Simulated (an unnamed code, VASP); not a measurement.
# CuO: VASP beside the unnamed code

```
Cu O
1.0
     3.87847    0.00000    0.00000
     0.00000    3.87847    0.00000
     0.00000    0.00000   30.00000
Cu O
2 2
Direct
  0.00000 0.00000 0.50000
  0.50000 0.50000 0.50000
  0.00000 0.50000 0.49991
  0.50000 0.00000 0.50009
```

The cell was built by a generator and needn't be a form met in nature.

Alike in both runs: functional PBE; dispersion D3(BJ); k mesh 12 × 12 × 1; occupations gaussian, width 0.1 eV; no spin polarisation.

The unnamed code relaxed the structure, and its values are those at the end. VASP's run is a single point on that final structure, the one shown.

|  | VASP | unnamed code |
| --- | --- | --- |
| version | VASP 6.6.1 | unnamed code |
| potentials or method | VASP PAW PBE potentials, release 64 (Cu, O) | scalar-relativistic, plane waves, PAW |
| plane-wave cutoff (eV) | 520 | 420 |
| valence electrons in the cell | 34 | 50 |

```tsv
	VASP	unnamed code	unnamed code less VASP
gap on the k mesh at the Fermi level (eV)	none	none	-
work function, face that differs most (eV)	5.29	5.27	-0.015
```

A gap of «none» marks a metal or a gap that the smearing closes. The two sets of potentials don't hold the same shells in valence.

Caveats: the run has no spin polarisation; semilocal functionals often make such compounds metallic where correlation or magnetic order opens a gap, which also shifts bond lengths. With open d or f shells a metallic result of PBE can be an artefact of self-interaction; +U or a hybrid may open a gap.
